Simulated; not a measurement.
Calculated with an electronic-structure code: NaNiO2, settings compared

Input:

```yaml
crystal:
  lattice:
    - [0.0, 2.80456908, 0.0]
    - [2.76044118, -1.40228454, 0.0]
    - [-0.55870762, 1.40228454, -5.21222355]
  atoms:
    - { symbol: O, position: [0.278, 0.761, 0.205] }
    - { symbol: O, position: [0.722, 0.239, 0.795] }
    - { symbol: Na, position: [0.5, 0.5, 0.5] }
    - { symbol: Ni, position: [0.0, 0.0, 0.0] }
  symmetry: { tolerance: 0.0003 }
kpoints:
  mp_grid: { grid: [7, 7, 7], shift: [0, 0, 0] }
magnetization:
  spin_polarized: false
scf:
  occupations: { method: fermi_dirac }
hamiltonian:
  pseudopotentials: { kind: paw }
  xc: r2scan
basis:
  ecutwfc: 500
output:
  forces: true
  stress: true
  eigenvalues: true
```

Launch command:

```bash
dft run input.yaml --threads 1 --pin off --max-ram 2560MiB --backend cpu --events-out ev --progress --plain --runs-dir out
```

Origin of the cell: a known structure type with other elements, at an estimated volume, so it need not be a known compound.

The smearing width isn't typed, so it takes its default of 0.1 eV.

Output of this run (shortened):

```
Pseudopotentials: kind: paw
Pseudopotential: O, paw, valence charge 6, recommended cutoff 500 eV (meta_gga), O.paw
Pseudopotential: Na, paw, valence charge 9, recommended cutoff 500 eV (meta_gga), Na.paw
Pseudopotential: Ni, paw, valence charge 18, recommended cutoff 500 eV (meta_gga), Ni.paw
Functional definition: r2SCAN
  exchange = r2scan_x(k0 = k0, k1 = k1, a1 = a1)
  correlation = r2scan_c
Crystal: 4 atoms, lattice volume = 40.352 Å³
Basis set: ecut = 500 eV, 1045 PW (Γ), exchange–correlation on 96×96×160 points (64 copies of the dense FFT grid, shifted against one another)
Bands: 24, of which v1, the nominal top of the filled ones, is band 20 counted from 1 (19 counted from 0)
Symmetry: 4 space group operations
[… 11 lines left out …]
Initial density: superposition of atomic densities (neutral atoms: chi_scale 0, normalization atom), corrected by the library's trained network
Functional: x = r2scan, c = r2scan; τ floored in thin density (d = 2e-4 eV/Å³)
SCF iter   1: F=—  HF=-8470.887890 eV  Δρ=2.45e-2  dr2=1.78e-1  dr2_τ=1.33e-1
SCF iter   2: F=—  HF=-8470.988675 eV  Δρ=1.38e-2  dr2=1.82e-2  dr2_τ=3.27e-3
SCF iter   3: F=—  HF=-8470.984869 eV  Δρ=7.25e-3  dr2=1.76e-2  dr2_τ=2.60e-4
SCF iter   4: F=—  HF=-8470.983642 eV  Δρ=3.81e-3  dr2=5.26e-3  dr2_τ=1.10e-4
SCF iter   5: F=—  HF=-8470.983777 eV  Δρ=4.07e-3  dr2=4.86e-3  dr2_τ=4.56e-5
SCF iter   6: F=—  HF=-8470.983181 eV  Δρ=1.07e-3  dr2=4.57e-4  dr2_τ=1.19e-5
SCF iter   7: F=—  HF=-8470.983133 eV  Δρ=2.60e-4  dr2=2.12e-5  dr2_τ=7.15e-7
SCF iter   8: F=—  HF=-8470.983139 eV  Δρ=9.03e-5  dr2=2.11e-6  dr2_τ=7.50e-8
SCF iter   9: F=-8470.983140 eV  HF=-8470.983140 eV  Δρ=1.56e-5  dr2=7.05e-8  dr2_τ=4.34e-9
SCF 1 converged in 9 iterations: F = -8470.983140 eV  dr2 = 7.05e-8
SCF converged after 9 iterations
Free energy (F): -8470.983140 eV
Harris-Foulkes:  -8470.983140 eV  (|F-HF|=1.40e-8)
Internal energy: -8470.871009 eV  (E = F + TS)
E sigma→0 (E₀):  -8470.927074 eV
Entropy (-TS):   -0.112131 eV (-28.033 meV/atom)
Fermi energy:    9.285539 eV
--- Per-component energies (eV) ---
  E_band       = -642.737712
  E_kinetic    = 748.128489
  E_local      = -6241.483285  (includes V_loc(G=0)·N_el)
  E_nonlocal   = 849.930461
  E_hartree    = 2516.483102
  E_xc         = -261.374793
  E_vxc        = -381.279391  (∫ρ·V_xc dr)
  E_paw        = -2226.880577  (= ΣΔE_a)
  E_vpaw       = -677.472880  (= ΣTr[D̂ρ^β])
  E_aug_tail   = 0.002407  (compensation charges beyond the density's cutoff)
  E_vtau       = 26.477166  (kinetic-family band-sum trace: ∫τ·v_τ [+ j·A + Jᵃ·Aᵃ] dr)
  E_ewald      = -3855.286595
  E_core_change = -0.390218  (= ΣΔE_core)
  E_smearing   = -0.112131  (= −TS)
  Σ components = -8470.983140   (vs F -8470.983140, Δ=0.00e0)
--- Forces (eV/Å), atoms counted from 1 ---
  atom   1  O      0.548501    -0.000000     1.125948
  atom   2  O     -0.548501     0.000000    -1.125948
  atom   3  Na     0.000000    -0.000000     0.000000
  atom   4  Ni     0.000000     0.000000     0.000000
  max |Σ_I F_I| component: 0.0 eV/Å
--- Stress (GPa, compression-positive) ---
       -7.316080       0.000000      -1.532738
        0.000000      -4.938783       0.000000
       -1.532728       0.000000      -7.528988
  P = ⅓ Tr σ = -6.5946 GPa (-65.946 kbar)
```

The same input was run again with these changes:

1. `crystal.symmetry` { tolerance: 0.0003 } → { detect: false }; `scf.occupations.method` fermi_dirac → tetrahedron_uncorrected
2. `scf.occupations.method` fermi_dirac → tetrahedron_uncorrected
3. `basis.ecutrho_ratio` default → 4; `hamiltonian.pseudopotentials` { kind: paw } → { kind: nc }
4. `basis.ecutwfc` 500 → "40 Ry/bohr"; `scf.max_iter` default → 75

```tsv
run	end	SCF iterations	P (GPa)	max force component (eV/Å)	moment (μB)	ΔE(σ→0) (meV/atom)
base	converged	9	-6.59	1.126	–	0
1	converged	12	-6.66	1.147	–	9.74
2	converged	10	-6.66	1.147	–	9.74
3	converged	11	-31.89	4.717	–	–
4	input refused	0	–	–	–	–
```

Energies are compared only where functional, datasets, charge and starting cell are the same.

Caveats of the base run: no spin polarisation, so a magnetic state may lie lower; the k mesh is coarse if the cell is a metal.

Run 3: the cutoff lies below the datasets' advice.

The base run took 14 s on 1 thread of Arm Neoverse V1, with other jobs on the host, peak memory 0.48 GiB, from the program's own first density.
